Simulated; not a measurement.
**Computed properties of HfTi3O8 (polar orthorhombic HfO2 sites, P2)**

All numbers come from an electronic-structure code. Non-magnetic throughout. Whether this structure exists isn't addressed.

HfTi3O8 on the sites of polar orthorhombic HfO2 (relaxed group P2), relaxed with r2SCAN. It is monoclinic, P2 (No. 3); a = 4.644 Å, b = 5.570 Å, c = 4.974 Å, β = 90.9° in the conventional setting, 10.72 Å³ an atom. Around Hf lie 6 O at 2.02–2.17 Å; around Ti lie 6 O at 1.87–2.14 Å; around Ti lie 6 O at 1.89–2.04 Å; around Ti lie 6 O at 1.86–2.15 Å; around O lie 2 Ti at 1.89–1.97 Å and 1 Hf at 2.17 Å; around O lie 2 Ti at 1.86–2.14 Å and 1 Hf at 2.06 Å; around O lie 3 Ti at 1.87–2.15 Å; around O lie 2 Ti at 1.92–2.04 Å and 1 Hf at 2.02 Å.

```cif
data_structure
_symmetry_space_group_name_H-M 'P2'
_symmetry_Int_Tables_number 3
_cell_length_a 4.6441
_cell_length_b 5.5700
_cell_length_c 4.9737
_cell_angle_alpha 90.000
_cell_angle_beta 90.884
_cell_angle_gamma 90.000
_cell_volume 128.64
loop_
_atom_site_label
_atom_site_type_symbol
_atom_site_symmetry_multiplicity
_atom_site_Wyckoff_symbol
_atom_site_fract_x
_atom_site_fract_y
_atom_site_fract_z
_atom_site_occupancy
Hf1 Hf 1 a 0.00000 0.92892 0.00000 1
Ti1 Ti 1 b 0.00000 0.56432 0.50000 1
Ti2 Ti 1 c 0.50000 0.42348 0.00000 1
Ti3 Ti 1 d 0.50000 0.07522 0.50000 1
O1 O 2 e 0.77071 0.62778 0.17097 1
O2 O 2 e 0.76529 0.86361 0.65316 1
O3 O 2 e 0.26284 0.36874 0.32323 1
O4 O 2 e 0.28870 0.14390 0.82053 1
```

On this one geometry the levels give:

| level | k mesh | gap (eV) | kind | edges | least direct gap (eV) |
| --- | --- | --- | --- | --- | --- |
| PBE+SOC | 6×6×6 | 2.77 | indirect | Γ → (0.010, -0.083, 0) | 2.77 |
| r2SCAN | 6×6×6 | 3.15 | indirect | Γ → (0.010, -0.083, 0) | 3.16 |
| HSE06 | 4×4×4 | 4.38 | indirect | Γ → (0.010, -0.083, 0) | 4.38 |
| PBE0 | 4×4×4 | 5.13 | indirect | Γ → (0.010, -0.083, 0) | 5.13 |

Wave cutoffs: 420 eV, 500 eV (r2SCAN).
Points off the special ones are mesh points or PBE's searched band edges, reused at the other levels. PBE's own run along the path (2.77 eV) came before the search for the edges and missed one, so it isn't listed.

With HSE06 the valence top lies at Γ and the conduction bottom at k = (0.010, -0.083, 0), 4.375 eV higher; the smallest vertical gap, at Γ, is 4.379 eV. Least and direct gap differ so little that the kind isn't settled.

Direct and least gap lie within 0.04 eV at some levels, so the kind of gap isn't settled.

r2SCAN (ground state on 4×4×4): The electronic dielectric tensor ε∞ is 6.36, 6.19 and 5.42 along x, y and z. Born charges, averaged over directions: Hf +5.90, Ti +5.66 to +6.10, O -3.01 to -2.92 e. The program notes that the ground state's band table doesn't vouch for all the bands that the response reads.

Only the levels marked +SOC include spin-orbit coupling.

Coordinates of k points refer to the reciprocal vectors of the primitive cell of the runs.

The meshes of the hybrids are coarse, so their gaps aren't converged to the digits shown.

Run times: 8 timed runs behind this (inputs of 12 atoms) needed 18 s to 3.2 min of wall time each (median 83 s), on one NVIDIA H100 GPU, with 2 threads of AMD EPYC 7R13 (Zen 3). Among them: PBE band structure, 18 s; r2SCAN single point, 31 s; r2SCAN relaxation, 37 s; PBE0 single point, 2.1 min; HSE06 single point, 2.3 min; PBE relaxation, 3.2 min. Each time covers all that its run computed. The hosts were shared, and the program was a development build.
